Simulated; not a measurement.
**AlGa3N4: the band gap up the ladder of functionals**

One table from this session's results is given with a row withheld; the runs are named, their logs left out.

The runs shown are made with an electronic-structure code. PAW datasets, plane waves. All values are calculated for a non-magnetic cell, which may be hypothetical.

### The structure to begin with

The cell was relaxed beforehand with r2SCAN.

Space group P-43m (No. 215), cubic; conventional cell a = 4.465 Å, 11.13 Å³ an atom. Al has 4 N at 1.89 Å; N has 1 Al at 1.89 Å and 3 Ga at 1.95 Å; Ga has 4 N at 1.95 Å.

Coordinates:

```cif
data_structure
_symmetry_space_group_name_H-M 'P-43m'
_symmetry_Int_Tables_number 215
_cell_length_a 4.4655
_cell_length_b 4.4655
_cell_length_c 4.4655
_cell_angle_alpha 90.000
_cell_angle_beta 90.000
_cell_angle_gamma 90.000
_cell_volume 89.04
loop_
_atom_site_label
_atom_site_type_symbol
_atom_site_symmetry_multiplicity
_atom_site_Wyckoff_symbol
_atom_site_fract_x
_atom_site_fract_y
_atom_site_fract_z
_atom_site_occupancy
Al1 Al 1 a 0.00000 0.00000 0.00000 1
N1 N 4 e 0.24466 0.24466 0.24466 1
Ga1 Ga 3 c 0.50000 0.50000 0.00000 1
```

Set-up of the first run:

File input.yaml:

```yaml
crystal:
  lattice:
    - [4.4654643839, 0.0, 0.0]
    - [0.0, 4.4654643839, 0.0]
    - [0.0, 0.0, 4.4654643839]
  atoms:
    - { symbol: Al, position: [0.0, 0.0, 0.0] }
    - { symbol: "N", position: [0.24465913, 0.24465913, 0.24465913] }
    - { symbol: Ga, position: [0.5, 0.5, 0.0] }
    - { symbol: "N", position: [0.75534087, 0.75534087, 0.24465913] }
    - { symbol: Ga, position: [0.5, 0.0, 0.5] }
    - { symbol: "N", position: [0.75534087, 0.24465913, 0.75534087] }
    - { symbol: Ga, position: [0.0, 0.5, 0.5] }
    - { symbol: "N", position: [0.24465913, 0.75534087, 0.75534087] }
kpoints:
  mp_grid: { grid: [6, 6, 6] }
  band_path:
    path:
      - [[0.0, 0.0, 0.0], [-1.008904654644e-51, 0.5, -7.862138162221e-35], [0.5, 0.5, -4.182657502302e-34], [0.0, 0.0, 0.0], [0.5, 0.5, 0.5], [-1.008904654644e-51, 0.5, -7.862138162221e-35]]
      - [[0.5, 0.5, 0.5], [0.5, 0.5, -4.182657502302e-34]]
    npoints: 10
hamiltonian:
  xc: pbe
scf:
  occupations: { method: fermi_dirac, width: 0.02 }
  n_extra_bands: 6
output:
  forces: true
  stress: true
  eigenvalues: true
  write_density: true
  write_potential: true
  elf: true
  volumetric_format: npy
```

Started as:

```sh
> dft run input.yaml --threads 4 --pin off --max-ram 6451MiB --backend cpu --events-out ev --progress --plain --runs-dir out
```

Steps of the session up to this table: PBE bands along the symmetry lines; Single point with r2SCAN; Single point with HSE06; Single point with PBE+SOC; PBE0.

One of the session's tables, all rows but one given; the rest of the session is left out.

| level | gap (eV) |
| --- | --- |
| PBE | 2.36 |
| r2SCAN | 2.82 |
| HSE06 | 3.63 |
| PBE+SOC | ? |
| PBE0 | 4.33 |

**Question.** Estimate the row for PBE+SOC.

The run gave: gap (eV): 2.35. In the column «gap (eV)» it is the lowest.

Meshes: PBE 6×6×6, r2SCAN 6×6×6, HSE06 4×4×4, PBE+SOC 6×6×6, PBE0 4×4×4

What this shows: The gap runs from 2.35 eV (PBE+SOC) to 4.33 eV (PBE0). Against HSE06, PBE is short by 1.27 eV, at 65 % of it, and r2SCAN 78 %. PBE0 lies 0.70 eV above HSE06, which differs from it by screening the long-range exchange.

To keep in mind: Warnings in the runs' records: stress scf threshold loose, stress exchange threshold loose.

Cost: 5 timed runs behind this (inputs of 8 atoms) needed 4.3 to 42 s of wall time each (median 16 s), on 4 threads of Arm Neoverse V2. For example: PBE band structure, 4.3 s; r2SCAN single point, 5.1 s; PBE0 single point, 41 s; HSE06 single point, 42 s. This isn't a like-for-like benchmark. The hosts were shared, so the times are rough. The program was a development build.
